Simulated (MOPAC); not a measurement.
## BeBr$_{2}$: one setting at a time in MOPAC

Simulated with MOPAC 23.2.5. This is a test of settings. The cell was built from a prototype and was relaxed with r2SCAN+rVV10 in plane waves (unnamed code). Not every such cell is a known phase. All runs are without spin polarisation.

It is trigonal, P-3m1 (No. 164); conventional cell a = 3.485 Å, c = 6.100 Å, 21.39 Å³ an atom. Be has 6 Br at 2.43 Å; Br has 3 Be at 2.43 Å.

The base run uses PM7 on a cluster of 54 atoms.

```
PM7 1SCF GRADIENTS AUX(PRECISION=6) THREADS=1
crystal as a cluster of 3x3x2 conventional cells

Be 0.000000 1 0.000000 1 0.000000 1
Br 0.000000 1 2.012255 1 1.366280 1
Br 1.742664 1 1.006128 1 4.733405 1
Be 0.000000 1 0.000000 1 6.099685 1
Br 0.000000 1 2.012255 1 7.465964 1
Br 1.742664 1 1.006128 1 10.833089 1
Be -1.742664 1 3.018383 1 0.000000 1
Br -1.742664 1 5.030638 1 1.366280 1
Br 0.000000 1 4.024510 1 4.733405 1
Be -1.742664 1 3.018383 1 6.099685 1
Br -1.742664 1 5.030638 1 7.465964 1
Br 0.000000 1 4.024510 1 10.833089 1
Be -3.485328 1 6.036765 1 0.000000 1
Br -3.485328 1 8.049020 1 1.366280 1
Br -1.742664 1 7.042893 1 4.733405 1
Be -3.485328 1 6.036765 1 6.099685 1
Br -3.485328 1 8.049020 1 7.465964 1
Br -1.742664 1 7.042893 1 10.833089 1
Be 3.485328 1 0.000000 1 0.000000 1
Br 3.485328 1 2.012255 1 1.366280 1
Br 5.227992 1 1.006128 1 4.733405 1
Be 3.485328 1 0.000000 1 6.099685 1
[... 18 lines left out ...]
Br 6.970656 1 2.012255 1 7.465964 1
Br 8.713320 1 1.006128 1 10.833089 1
Be 5.227992 1 3.018383 1 0.000000 1
Br 5.227992 1 5.030638 1 1.366280 1
Br 6.970656 1 4.024510 1 4.733405 1
Be 5.227992 1 3.018383 1 6.099685 1
Br 5.227992 1 5.030638 1 7.465964 1
Br 6.970656 1 4.024510 1 10.833089 1
Be 3.485328 1 6.036765 1 0.000000 1
Br 3.485328 1 8.049020 1 1.366280 1
Br 5.227992 1 7.042893 1 4.733405 1
Be 3.485328 1 6.036765 1 6.099685 1
Br 3.485328 1 8.049020 1 7.465964 1
Br 5.227992 1 7.042893 1 10.833089 1
Tv 10.455984 1 0.000000 1 0.000000 1
Tv -5.227992 1 9.055148 1 0.000000 1
Tv 0.000000 1 0.000000 1 12.199369 1
```

Command: `mopac run.mop`. It took 6 s on 1 thread of Arm Neoverse V1, on a shared host, peak memory 0.052 GiB.

It converged with a gap of 9.86 eV. MOPAC's gap is a Hartree-Fock orbital gap, usually far wider than a measured one, and its energy is the heat of formation.

Each further run moved one setting: method (Hamiltonian); CUTOFP (reach of the lattice sums in Å); cluster (size of the cluster in conventional cells). Changes are from the base run, which isn't itself converged in every setting; energies of another Hamiltonian, functional, basis or charge aren't compared.

```
                          setting  how it ended  gap change (eV)  energy change (meV/atom)  time (s)
                     method = PM3     converged            -1.92                         –         2
                      CUTOFP = 10     converged             0.10                     -28.3       1.6
                   method = MNDOD     converged            -1.07                         –       9.2
                    method = MNDO     converged            -2.19                         –       1.6
   method = PM8 (poor on purpose)       refused                –                         –      0.05
cluster = 1x1x1 (poor on purpose)       refused                –                         –      0.05
                  cluster = 4x4x3     converged            -0.04                     -11.1        29
```

With method = PM8 nothing was computed: the Hamiltonian has no parameters for an element here. With cluster = 1x1x1 nothing was computed: the program stopped at its input check.

The end of the log, shortened, for method = PM8:

```
    NO.       ATOM           X           Y           Z
 DATA ARE NOT AVAILABLE FOR ELEMENT NO.  4
 DATA ARE NOT AVAILABLE FOR ELEMENT NO. 35
          SOME ELEMENTS HAVE BEEN SPECIFIED FOR WHICH
          NO PARAMETERS ARE AVAILABLE.  CALCULATION STOPPED.
          Parameters for some elements are missing
           Empirical Formula: Be18 Br36  =    54 atoms
 *     Error and normal termination messages reported in this calculation     *
 * Parameters for some elements are missing                                   *
 * JOB ENDED NORMALLY                                                         *
 TOTAL JOB TIME:             0.00 SECONDS
 == MOPAC DONE ==
```

Spin-orbit coupling is left out.
